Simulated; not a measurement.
## Polymorphs of Si₃Br₂

The calculation used an electronic-structure code, DFT PBE, scalar-relativistic, plane waves, PAW. Settings: cutoff 420 eV, Γ-centred meshes spaced at most about 0.3 Å⁻¹, and about 0.25 Å⁻¹ or finer for metals (2π included), Gaussian smearing. No spin polarisation.

Energies over the elements count from the elements' standard structures at the same level, with no fitted energy shifts. The references include crystalline Br.

Temperature and zero-point effects are left out. The comparison covers the computed candidates alone. No dispersion correction is applied, so the spacing and binding between layers, chains or molecules are poorly described (P-3m1, Fmm2, P4/mbm), and this can change margins and order among such cells. The reference form of Br is held partly by dispersion forces, which this level lacks.

Invented guesses were relaxed alike, and ends that match in structure were merged. ΔE counts from the first row. Coordination counts Br atoms around Si (those within 1.25 times the shortest such distance or 1.15 times the sum of covalent radii; the shortest distance is added where it is long for a bond; a slash parts the counts of unlike sites). The ends were matched against large subsets of the Crystallography Open Database and the Materials Project, so a missing match doesn't prove that a structure is unreported.

```
#                                      reached from  type and space group  atoms  Å³/atom                  coordination  ΔE (meV/atom)  gap on mesh (eV)  in databases
1              anti-A-type sesquioxide type (P-3m1)       P-3m1 (No. 164)      5     32.3  Si 4 from 4.7 Å/6 from 2.8 Å              0              0.00      no match
2                 random cell with space group Fmm2         Fmm2 (No. 42)      5     24.8             Si 2/8 from 3.5 Å            406              0.00      no match
3  ordered vacancies on the cation sites of cuprite        R-3m (No. 166)      5     26.6                          Si 2            687              0.00      no match
4                              Th3Ga2 type (P4/mbm)      P4/mbm (No. 127)     10     24.5             Si 2/4 from 3.5 Å            742              0.00      no match
```

The lowest: Space group P-3m1 (No. 164), trigonal, a = 3.899 Å, c = 12.249 Å. Si on a site of symmetry -3m is surrounded by 6 Br at 2.77 Å; Si on a site of symmetry 3m is surrounded by 3 Si at 2.29 Å; around Br lie 3 Si at 2.77 Å. Its energy over the elements is +0.08 eV/atom. The separate elements lie lower, so it is unstable against them. An observed structure of this formula, if there is one, may be missing.

Space group P-3m1 (No. 164). a = 3.899 Å, b = 3.899 Å, c = 12.249 Å, α = 90.00°, β = 90.00°, γ = 120.00°
```tsv
atom	site	symmetry	x	y	z
Si	1a	-3m.	0.0000	0.0000	0.0000
Si	2d	3m.	0.3333	0.6667	0.5174
Br	2d	3m.	0.3333	0.6667	0.1315
```

The second: Space group Fmm2 (No. 42), orthorhombic, a = 6.404 Å, b = 6.785 Å, c = 11.395 Å. Si on a site of symmetry mm2 has 2 Br at 2.29 Å and 2 Si at 2.45 Å; around Si on a site of symmetry m lie 1 Si at 2.45 Å and 1 Si at 2.67 Å; Br is surrounded by 1 Si at 2.29 Å. Counting Br atoms around Si, the first has Si 4 from 4.7 Å/6 from 2.8 Å and the second has Si 2/8 from 3.5 Å. The first holds Si–Si nets (shortest 2.29 Å); the second holds Si–Si units of three or more atoms (shortest 2.45 Å). Cells relaxed within their symmetry can be saddle points.

```
Si Br
1.0
     0.00000    3.39268    5.69775
     3.20190    0.00000    5.69775
     3.20190    3.39268    0.00000
Si Br
3 2
Direct
  0.00205 0.00205 0.99794
  0.81442 0.42140 0.57860
  0.42140 0.81442 0.18558
  0.12220 0.60433 0.87780
  0.60433 0.12220 0.39566
```

Some types were kept out of the candidates beforehand, so the set may lack a known form.
